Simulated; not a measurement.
Level of theory: DFT PBE, scalar-relativistic, plane waves, PAW. Settings: cutoff 420 eV, Γ-centred meshes spaced at most about 0.3 Å⁻¹, and about 0.25 Å⁻¹ or finer for metals (2π included), Gaussian smearing. No spin polarisation.

All energies are static (0 K, no zero-point motion).

Compare these two cells of Zr5AlN6, each relaxed at this level.

A.

```
Zr Al N
1.0
     3.21291    0.00000    0.00000
     0.00000    3.21291    0.00000
     0.00000    0.00000   13.57040
Zr Al N
5 1 6
Direct
  0.00000 0.00000 0.66302
  0.50000 0.50000 0.82773
  0.00000 0.00000 0.00000
  0.50000 0.50000 0.17227
  0.00000 0.00000 0.33698
  0.50000 0.50000 0.50000
  0.00000 0.00000 0.83314
  0.50000 0.50000 0.00000
  0.00000 0.00000 0.16686
  0.50000 0.50000 0.35142
  0.00000 0.00000 0.50000
  0.50000 0.50000 0.64858
```

B.

```
Zr Al N
1.0
     3.14573    0.00000    0.00000
    -1.57286    2.72428    0.00000
     0.00000    0.00000   16.37257
Zr Al N
5 1 6
Direct
  0.33333 0.66667 0.00000
  0.33333 0.66667 0.33660
  0.33333 0.66667 0.66340
  0.66667 0.33333 0.16984
  0.66667 0.33333 0.83016
  0.66667 0.33333 0.50000
  0.00000 0.00000 0.91524
  0.00000 0.00000 0.25315
  0.00000 0.00000 0.57609
  0.00000 0.00000 0.08476
  0.00000 0.00000 0.42391
  0.00000 0.00000 0.74685
```

**Question.** Which form is favoured at zero pressure, and by what margin per atom?

**Answer.** A is lower, by 102 meV/atom. A has Zr and Al ordered on rock salt sites, space group P4/mmm (No. 123), 11.7 Å³/atom and no gap on its mesh; B has space group P-6m2 (No. 187), 11.7 Å³/atom and no gap. Counting N atoms around Al and Zr (those within 1.25 times the shortest such distance or 1.15 times the sum of covalent radii, 1.27 where that leaves under three; a plus sign parts nearer from farther groups), A has Zr 6, Al 2+4 and B has Zr 6, Al 6. Both come from invented guesses.

Cells relaxed within their symmetry can be saddle points.
